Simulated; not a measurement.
## Calculated 47Ti nuclear quadrupole resonance for Ti2O3

Cell: an entry of the Crystallography Open Database (COD) whose atoms were relaxed with PBE, the cell held.

```cif
data_Ti2O3
_symmetry_space_group_name_H-M 'R-3c:H'
_symmetry_Int_Tables_number 167
_cell_length_a 5.1490
_cell_length_b 5.1490
_cell_length_c 13.6420
_cell_angle_alpha 90.000
_cell_angle_beta 90.000
_cell_angle_gamma 120.000
loop_
_atom_site_label
_atom_site_type_symbol
_atom_site_symmetry_multiplicity
_atom_site_Wyckoff_symbol
_atom_site_fract_x
_atom_site_fract_y
_atom_site_fract_z
Ti Ti 12 c 0.0000 0.0000 0.3461
O O 18 e 0.6462 0.6667 0.9167
```

One atom of each set is listed; the run and its k-mesh use a cell of 10 atoms with edges of 5.43, 5.43, 5.43 Å.

Computed with an electronic-structure code: DFT, LDA, plane waves and PAW, scalar-relativistic, collinear spin, 420 eV cutoff, Γ-centred 9×9×9 k-points, Fermi–Dirac smearing 0.05 eV. Start moments as typed (μB): 1 on each Ti, none on the rest.

47Ti: I = 5/2, Q = 302.0 mb (year-2017 value). Static lattice, zero field.

(1) The simulated lines lie at 1.90, 3.79 MHz. What are |C_Q|, η and |V_zz| at Ti?

Answers

(1) For I = 5/2 and η = 0 the lines are 3|C_Q|/20 and twice that; η pulls their ratio below 2. Here |C_Q| = 12.6 MHz, η = 0.00 and |V_zz| = 1.73 × 10²¹ V/m². The calculation gives V_zz negative; the lines don't show the sign. The site has 6 O at 2.02–2.08 Å.

An axis of threefold or higher order runs through Ti, so V_zz lies along it and η is zero.

At this cell the LDA pressure is -13 GPa, so with LDA the cell would shrink if it were relaxed. With no gap above 0.1 eV, as in a metal, the gradients converge slowly in k; expect changes of a tenth or more on a denser mesh. Semilocal functionals can leave a metal where correlation in the d or f shell opens a gap in the real compound, and that would change the values at and beside Ti. The start moments die out, and the run ends without spin.

The run behind this (10 atoms in its input) took 24 s (wall time) on 4 threads of Intel Xeon Platinum 8259CL (Skylake/Cascade Lake), with a peak memory of 1 GiB. The command was `dft run input.yaml --threads 4 --pin off --max-ram 8192MiB --backend cpu --events-out ev --progress --plain --runs-dir out`. The host was shared, so the time is rough. The program was a development build.
